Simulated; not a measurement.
## CaZn₂P₂: reading a single point

```
CELL_PARAMETERS angstrom
2.02849 3.51344 0.00000
-2.02849 3.51344 0.00000
0.00000 0.00000 6.95636
ATOMIC_POSITIONS crystal
Zn 0.33330 0.33340 0.63110
Zn 0.66670 0.66660 0.36890
Ca 0.00000 0.00000 0.00000
P 0.33330 0.33340 0.26880
P 0.66670 0.66660 0.73120
```

The numbers come from plane-wave PAW DFT: PBEsol, no spin polarisation, 420 eV, 7×7×4 Γ-centred k points, fermi-dirac occupations (width 0.1 eV). Nothing was relaxed.

**Formation energy.** -0.70 eV an atom against the elements' usual phases (free molecules for gases, crystals otherwise, with no correction for O₂ or N₂), so it is bound against them; other compounds may still compete. Relaxing would lower it.
**Electronic structure.** The gap is 0.76 eV, indirect (the least direct gap found is 0.89 eV). A semilocal functional usually gives too small a gap.
**Stress.** The pressure is -4.2 GPa (compression positive), so with the atoms held at these fractions the cell would first shrink.
**Charges.** Bader charges in e: Ca +1.40, Zn +0.54, P -1.24. In the mean Ca gives up most and P takes most.
**Forces.** The largest is on P4 (and as large on other atoms): 0.20 eV/Å, components (0.00, 0.00, -0.20). It makes 107° with the line to a nearest neighbour, Zn2 at 2.44 Å.

Origin: a known structure type with other elements, at an estimated volume, so it need not be a known compound.

The run behind this (5 atoms in its input) needed 80 s on one thread (processor not recorded). The program was a development build.
